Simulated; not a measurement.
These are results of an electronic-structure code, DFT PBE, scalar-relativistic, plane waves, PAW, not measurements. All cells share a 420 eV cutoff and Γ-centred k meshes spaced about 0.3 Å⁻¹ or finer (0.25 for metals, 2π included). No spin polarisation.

Structures of Zn6O, relaxed with PBE:

A.

```cif
data_structure
_symmetry_space_group_name_H-M 'I4/mmm'
_symmetry_Int_Tables_number 139
_cell_length_a 6.9164
_cell_length_b 6.9164
_cell_length_c 4.9473
_cell_angle_alpha 90.000
_cell_angle_beta 90.000
_cell_angle_gamma 90.000
_cell_volume 236.67
loop_
_atom_site_label
_atom_site_type_symbol
_atom_site_symmetry_multiplicity
_atom_site_Wyckoff_symbol
_atom_site_fract_x
_atom_site_fract_y
_atom_site_fract_z
_atom_site_occupancy
Zn1 Zn 4 d 0.00000 0.50000 0.25000 1
Zn2 Zn 8 h 0.70503 0.70503 0.00000 1
O1 O 2 b 0.00000 0.00000 0.50000 1
```

B.

```cif
data_structure
_symmetry_space_group_name_H-M 'P3m1'
_symmetry_Int_Tables_number 156
_cell_length_a 2.9982
_cell_length_b 2.9982
_cell_length_c 13.2199
_cell_angle_alpha 90.000
_cell_angle_beta 90.000
_cell_angle_gamma 120.000
_cell_volume 102.92
loop_
_atom_site_label
_atom_site_type_symbol
_atom_site_symmetry_multiplicity
_atom_site_Wyckoff_symbol
_atom_site_fract_x
_atom_site_fract_y
_atom_site_fract_z
_atom_site_occupancy
Zn1 Zn 1 b 0.33333 0.66667 0.23099 1
Zn2 Zn 1 a 0.00000 0.00000 0.01093 1
Zn3 Zn 1 a 0.00000 0.00000 0.37905 1
Zn4 Zn 1 b 0.33333 0.66667 0.53260 1
Zn5 Zn 1 a 0.00000 0.00000 0.68874 1
Zn6 Zn 1 b 0.33333 0.66667 0.84705 1
O1 O 1 b 0.33333 0.66667 0.08563 1
```

C.

```cif
data_structure
_symmetry_space_group_name_H-M 'P-3m1'
_symmetry_Int_Tables_number 164
_cell_length_a 2.9423
_cell_length_b 2.9423
_cell_length_c 13.0999
_cell_angle_alpha 90.000
_cell_angle_beta 90.000
_cell_angle_gamma 120.000
_cell_volume 98.21
loop_
_atom_site_label
_atom_site_type_symbol
_atom_site_symmetry_multiplicity
_atom_site_Wyckoff_symbol
_atom_site_fract_x
_atom_site_fract_y
_atom_site_fract_z
_atom_site_occupancy
Zn1 Zn 2 d 0.33333 0.66667 0.41895 1
Zn2 Zn 2 d 0.66667 0.33333 0.89804 1
Zn3 Zn 2 d 0.66667 0.33333 0.25939 1
O1 O 1 a 0.00000 0.00000 0.00000 1
```

With PBE the energies per atom relative to A are: B −79 meV, C −66 meV.

Question: What do the differences become with r2SCAN (500 eV) at these PBE geometries?

Answer: Two of them come within 10 meV/atom on cells that aren't relaxed at this level, so their order isn't resolved.

```tsv
cell	group	coarse PBE screen (meV/atom, to 10)	PBE, fine mesh (meV/atom)	r2SCAN at the PBE cell (meV/atom)	r2SCAN pressure (GPa)	gap PBE (eV)	gap r2SCAN (eV)
A	I4/mmm	0	0	0	-3.7	0.00	0.00
B	P3m1	-40	-79	-84	-4.4	0.00	0.00
C	P-3m1	-30	-66	-81	-4.7	0.00	0.00
```

Energies count from A, gaps are read on the mesh, and pressure is positive in compression.

For metals, differences of a few meV/atom aren't resolved. Trial moments fell under 0.15 μB along the way in I4/mmm, P3m1 and P-3m1; another start might hold them. Cells relaxed within their symmetry can be saddle points.

Wall time of the runs, where recorded: PBE single point (6 runs, 7 atoms), 21 to 31 s each on one thread; r2SCAN single point (3 runs, 7 atoms), 54 s to 1.8 min each on one thread; PBE cell relaxation (3 runs, 7 atoms), 2.4 to 3.9 min each on one thread; PBE phonon run, 11 min on 3 threads. They ran on Arm Neoverse V2. Launch command of the longest: `dft run input.yaml --threads 3 --pin off --max-ram 7680MiB --backend cpu --events-out ev --progress --plain --runs-dir out`. Each time covers all that its run computed. The hosts were shared, so the times are rough. The program was a development build.
